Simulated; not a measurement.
A crystal relaxed with r2SCAN in a plane-wave code has space group P2_1 (No. 4) and a = 5.157 Å, b = 5.009 Å, c = 5.548 Å, β = 94.3°.

| atom | site | x | y | z |
| --- | --- | --- | --- | --- |
| Zr | 2a | 0.2649 | 0.4708 | 0.4670 |
| Sn | 2a | 0.7481 | 0.5056 | 0.0617 |
| Xx | 2a | 0.4221 | 0.7827 | 0.6671 |
| Xx | 2a | 0.5413 | 0.2632 | 0.8211 |
| Xx | 2a | 0.0751 | 0.2722 | 0.1454 |
| Xx | 2a | 0.9472 | 0.7055 | 0.3555 |

With r2SCAN the valence top lies at Γ–Z (0.59 of the way from Γ) and the conduction bottom at Γ, 3.78 eV higher; the smallest vertical gap, at Γ, is 3.81 eV. The HSE06 gap is indirect, 4.81 eV (Γ–Z (0.59 of the way from Γ) to Γ), below the direct gap of 4.84 eV at Γ. With PBE the valence top lies at Γ–Z (0.60 of the way from Γ) and the conduction bottom at Γ, 3.16 eV higher; the smallest vertical gap, at Γ, is 3.20 eV. Meshes: r2SCAN 6×6×6, HSE06 4×4×4, PBE 6×6×6. r2SCAN's ε∞ is 4.7, 4.6 and 4.4 along x, y and z.

Task: Which element is Xx?
A. S
B. Te
C. Se
D. O

Result: D. Xx is O: a 12-atom cell of ZrSnO4 built on monoclinic HfO2 (relaxed group P2_1). Zr has 7 O at 2.02–2.56 Å; Sn has 6 O at 2.02–2.12 Å; O has 2 Zr at 2.05–2.06 Å and 1 Sn at 2.12 Å; O has 2 Sn at 2.05–2.11 Å and 2 Zr at 2.44–2.56 Å; O has 2 Sn at 2.02–2.08 Å and 1 Zr at 2.21 Å; O has 2 Zr at 2.02–2.07 Å and 1 Sn at 2.11 Å.

(Calculated; spin-unpolarised; the phase may be known or hypothetical.)

No spin-orbit coupling is included; it can move band edges with weight on the heavy atoms by tenths of an eV.

Where an edge lies off the special points, it is a point of the mesh or the k point where a search put PBE's edge or least direct gap, reused for the other functionals, whose own edges may lie a little apart; PBE's own value is read along its path and can be a few hundredths of an eV high.

The meshes of the hybrids are coarse, so their gaps aren't converged to the digits shown.

For a response run the program warns that the ground state's bands aren't all converged, so ε∞ carries an extra error.

Timing: 7 timed runs behind this (inputs of 12 atoms) took 5.6 to 91 s of wall time each (median 49 s), on one NVIDIA H100 GPU, with 2 threads of AMD EPYC 7R13 (Zen 3). Of these: r2SCAN single point, 5.6 s; PBE band structure, 10 s; r2SCAN relaxation, 20 s; PBE relaxation, 49 s; HSE06 single point, 91 s. Each time covers all that its run computed. The hosts were shared, and the program was a development build.
